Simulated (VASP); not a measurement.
# SiCl₄: a run that fails (relaxation of the atoms)

SiCl₄, molecule in box, 5 atoms in the cell. PBE, relaxation of the atoms; PAW potentials Cl, Si (PBE set).

INCAR:
```
  ALGO = Normal
  EDIFF = 1E-6
  EDIFFG = -0.02
  ENCUT = 300
  ISIF = 2
  ISMEAR = 0
  ISYM = 0
  KPAR = 1
  LASPH = T
  LCHARG = F
  LREAL = F
  LWAVE = F
  NELM = 100
  NSW = 150
  PREC = Normal
  SIGMA = 0.01
```

KPOINTS:
```
k-points
0
Gamma
  1 1 1
```

POSCAR:
```
SiCl4
1.0
   12.0000000000      0.0000000000      0.0000000000
    0.0000000000     13.0000000000      0.0000000000
    0.0000000000      0.0000000000     13.0000000000
Cl Si
4 1
Direct
    0.4066280000      0.4698040000      0.6276450000
    0.6152750000      0.3857660000      0.4987090000
    0.3807410000      0.4231920000      0.3787190000
    0.5331550000      0.6178080000      0.4626590000
    0.4814300000      0.4701650000      0.4871140000
```

Commands:
```
cat potpaw_PBE.64/Cl/POTCAR potpaw_PBE.64/Si/POTCAR > POTCAR
mpirun -np 4 vasp_gam > vasp.out
```

VASP's last message:
```
Fatal error! IBRION=0, but no entry for POTIM on file INCAR. MUST be specified!
```

## What went wrong?

Cause: no relaxation method typed, so the run becomes molecular dynamics without a time step. With NSW above 0 IBRION defaults to 0, molecular dynamics, which needs POTIM.

Changes that mend it:
```
+ IBRION = 2
+ POTIM = 0.5
```
